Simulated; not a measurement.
Structures of GaOs3: which is lowest?

Plane-wave DFT with scalar-relativistic PAW potentials, cutoff 420 eV, Γ-centred meshes chosen by cell and gap, Gaussian smearing with energies taken to zero width. Every cell was relaxed (cell and atoms) in a run of its own, within the symmetry of its start. Functional: PBE.

Relaxed structures (starts from databases or built by putting these elements on another compound's sites):
A. Pm-3m, 4 atoms in the computed cell, a = 3.873 Å; sites (symmetry × multiplicity) Ga m-3m × 1, Os 4/mm.m × 3; start: built
B. Pm-3n, 8 atoms in the computed cell, a = 4.909 Å; sites (symmetry × multiplicity) Ga m-3. × 2, Os -4m.2 × 6; start: built
C. P-4m2, 4 atoms in the computed cell, a = 3.896 Å, c = 3.890 Å; sites (symmetry × multiplicity) Ga -4m2 × 1, Os -4m2 × 1 + 2mm. × 2; start: built

Q: Rank them by energy. Could pressure change the order?

A:
| structure | group | E − E(lowest) (meV/atom) | V (Å³/atom) | gap on mesh (eV) |
| --- | --- | --- | --- | --- |
| C | P-4m2 | 0.0 | 14.76 | 0.00 |
| A | Pm-3m | 28.0 | 14.53 | 0.00 |
| B | Pm-3n | 230 | 14.79 | 0.00 |

C is lowest, 28 meV/atom under A. The two lowest differ in volume by under 3 %, too little for a first-order estimate of what pressure does to that pair (other pairs aren't weighed here); with rigid cells even 3 % in favour of the higher one would need about 10 GPa. Other structures may lie lower than all of these, and vibrations aren't counted.

Spin-orbit coupling is left out, which matters for the bands of heavy elements.

Cost: 3 timed runs behind this (PBE cell relaxation; inputs of 4 to 8 atoms) needed 74 s to 6.1 min of wall time each, on one thread of Arm Neoverse N1. Launch command: `dft run input.yaml --threads 1 --pin off --max-ram 2560MiB --backend cpu --events-out ev --progress --plain --runs-dir out`. The hosts were shared, and the program was a development build.
